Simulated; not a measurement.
# InTe: the cost of one run

Computed with an electronic-structure code (DFT PBE, scalar-relativistic, plane waves, PAW, unless a step names another level, unless a step's input says otherwise).

2 further runs of the same task are left out: 1 that didn't finish, 1 set aside as unsound or not needed.

### Step 1. The starting structure

Symmetry: Fm-3m, No. 225, cubic system. Conventional cell: a = 6.289 Å, b = 6.289 Å, c = 6.289 Å, α = 90.00°, β = 90.00°, γ = 90.00°. In (site symmetry m-3m) is surrounded by 6 Te at 3.14 Å. Te (site symmetry m-3m) is surrounded by 6 In at 3.14 Å.

As a file:

```
CELL_PARAMETERS angstrom
-2.22353 2.22353 3.14451
2.22353 -2.22353 3.14451
2.22353 2.22353 -3.14451
ATOMIC_POSITIONS crystal
In 0.50000 0.50000 0.00000
Te 0.00000 0.00000 0.00000
```

The cell was relaxed beforehand at this level, from a distorted copy of a database structure. At a tolerance of 0.05 Å it has space group Fm-3m (No. 225); it has 31.09 Å³/atom, an uncorrected energy of -0.30 eV/atom over the elements.

### Step 2. Electronic structure at the relaxed geometry

File input.yaml:

```yaml
crystal:
  lattice:
    - [-2.2235311214, 2.2235311214, 3.1445142096]
    - [2.2235311214, -2.2235311214, 3.1445142096]
    - [2.2235311214, 2.2235311214, -3.1445142096]
  atoms:
    - { symbol: In, position: [0.5, 0.5, 0.0] }
    - { symbol: Te, position: [0.0, 0.0, 0.0] }
basis:
  ecutwfc: 420
kpoints:
  mp_grid: { grid: [18, 18, 18] }
  band_path:
    path:
      - [[0.0, 0.0, 0.0], [0.50000178, -0.50000178, 0.0], [0.62500089, -0.37500268, 1.34e-06]]
      - [[0.37500134, -0.37500134, 0.37500134], [0.0, 0.0, 0.0], [0.49999911, -2.68e-06, 2.68e-06], [0.50000178, -0.50000178, 0.25000089], [0.50000178, -0.50000178, 0.0]]
    npoints: 14
hamiltonian:
  xc: pbe
scf:
  occupations: { method: gaussian, width: 0.1 }
  n_extra_bands: 6
output:
  forces: true
  stress: true
  eigenvalues: true
  populations: true
  dos: { projected: true, de: 0.02, nscf_kmesh: { grid: [22, 22, 22] } }
  bader: true
  write_density: true
  write_potential: true
  elf: true
  volumetric_format: npy
```

On the command line:

```bash
$ dft run input.yaml --threads 1 --pin off --max-ram 2560MiB --backend cpu --events-out ev --progress --plain --runs-dir out
```

Q: Estimate wall time and peak memory on 1 thread of Arm Neoverse V2, shared host.

About 74 s, with a peak of 0.93 GiB.
